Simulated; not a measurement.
Method: DFT PBE, scalar-relativistic, plane waves, PAW. Settings: cutoff 420 eV, Γ-centred meshes spaced at most about 0.3 Å⁻¹, and about 0.25 Å⁻¹ or finer for metals (2π included), Gaussian smearing. Spin is collinear in cells that carry moments; the others ran without spin or lost their moments.

Each guess is relaxed in cell and atoms at zero pressure, on a coarse mesh first where it starts far from rest and then on a converged one. The steps can't lower the symmetry of the start, but it can rise. Energies are static (0 K, no zero-point motion).

Two unrelaxed guesses for InWSe₃:

A.

```
In W Se
1.0
     2.76472    1.59621    5.84840
    -2.76472    1.59621    5.84840
     0.00000   -3.19242    5.84840
In W Se
1 1 3
Cartesian
  0.0000 0.0000 0.0000
  0.0000 0.0000 8.7726
  0.0000 -1.5962 2.9242
  1.3824 0.7981 2.9242
  -1.3824 0.7981 2.9242
```

B.

```
In W Se
1.0
     4.78912    0.00000    0.00000
     0.00000    4.78912    0.00000
     0.00000    0.00000    4.78912
In W Se
1 1 3
Direct
  0.50000 0.50000 0.50000
  0.00000 0.00000 0.00000
  0.50000 0.00000 0.00000
  0.00000 0.50000 0.00000
  0.00000 0.00000 0.50000
```

Problem. Which guess leads to the lower structure, and by how much?

Solution. B ends lower, by 0.80 eV/atom. A: R-3m at 31.0 Å³/atom → R-3m at 31.5 Å³/atom; B: Pm-3m at 22.0 Å³/atom → Pm-3m (cubic perovskite type) at 25.1 Å³/atom. Counting Se atoms around In and W (those within 1.25 times the shortest such distance or 1.15 times the sum of covalent radii, 1.27 where that leaves under three; the shortest distance is added where it exceeds 1.18 times the sum of covalent radii), the end of A has In 6 from 3.3 Å, W 6 and the end of B has In 12 from 3.5 Å, W 6. End of A. Conventional cell: a = 5.648 Å, c = 17.098 Å. In has 6 Se at 3.28 Å; Se is surrounded by 2 W at 2.82 Å, 4 Se at 2.82 Å and 2 In at 3.28 Å; W is surrounded by 6 Se at 2.82 Å. End of B. Conventional cell: a = 5.009 Å. In has 12 Se at 3.54 Å; W is surrounded by 6 Se at 2.50 Å; Se has 2 W at 2.50 Å, 4 In at 3.54 Å and 8 Se at 3.54 Å.

Ends held by symmetry can be saddle points. Neither end is the lowest form computed: that has the hexagonal perovskite (2H) type, space group P6_3/mmc (No. 194) and lies 221 meV/atom below the better end. Even the lowest of the cells shown lies +0.04 eV/atom against the elements. Spin–orbit coupling, which can matter for W, is left out. In Pm-3m an odd number of electrons in the primitive cell allows no gap without spin; a larger cell or a magnetic state could open one. A magnetic state wasn't ruled out in cells without spin, among them Pm-3m. Another magnetic order may lie lower. Some candidate types were left out of the draw beforehand, so a known form may be missing.
